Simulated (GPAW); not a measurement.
The system is PrS.

```
CELL_PARAMETERS angstrom
3.78177 0.00000 0.00000
-1.89088 3.27511 0.00000
0.00000 0.00000 3.69082
ATOMIC_POSITIONS crystal
Pr 0.00000 0.00000 0.00000
S 0.66667 0.33333 0.50000
```

The cell comes from a database or a generator and needn't be the stable form of this composition.

| Item | Value |
| --- | --- |
| Program | GPAW 26.7.0 |
| Task | relaxation of cell and atoms |
| Functional | PBE |
| Potentials or basis | GPAW PAW data sets (gpaw-data 1.2.1) |
| Cutoff | 800 eV |
| Basis | pw |
| k mesh | 6 × 6 × 5 |
| Occupations | fermi-dirac, width 0.05 eV |
| Spin | collinear spin, ferromagnetic start |
| Starting moments | [2.0, 0.0] μB |

At the start: pressure 4.9 GPa; volume 22.86 Å³/atom.

Where does the relaxation end?

Over 8 steps the energy falls by 22.0 meV/atom and the volume is 24.48 Å³/atom (+7.1 %); space group P-6m2 (No. 187, to 0.05 Å); moment 2.85 μB per cell.

Step by step:
```
step  energy change (eV)  largest force (eV/Å)  pressure (GPa)  volume (Å³)
   1              0.0000                0.0000            4.90        45.71
   2             -0.0177                0.0000            3.64        46.40
   3             -0.0416                0.0000            0.24        48.61
   4             -0.0420                0.0000           -0.05        48.85
   5             -0.0426                0.0000           -0.28        49.06
   6             -0.0433                0.0000           -0.31        49.15
   7             -0.0437                0.0000           -0.15        49.06
   8             -0.0439                0.0000           -0.03        48.97
```

Final structure:
```
CELL_PARAMETERS angstrom
3.89766 0.00000 0.00000
-1.94883 3.37548 0.00000
0.00000 0.00000 3.72212
ATOMIC_POSITIONS crystal
Pr 0.00000 0.00000 0.00000
S 0.66667 0.33333 0.50000
```

Caveat: one-centre terms of the f shell are cut off; the magnetic or orbital state may not be the lowest; each step starts from the last one's moments, so a moment once lost doesn't come back; the real-space grid changes only in steps as the cell moves; without U or exact exchange the f levels are misplaced, which can close gaps and shift moments and volumes.

Timing: the PBE cell relaxation behind this (2 atoms in its input) took 3.7 min of wall time on one thread of Intel Xeon 6975P-C (Granite Rapids). The host was shared, so the time is rough.
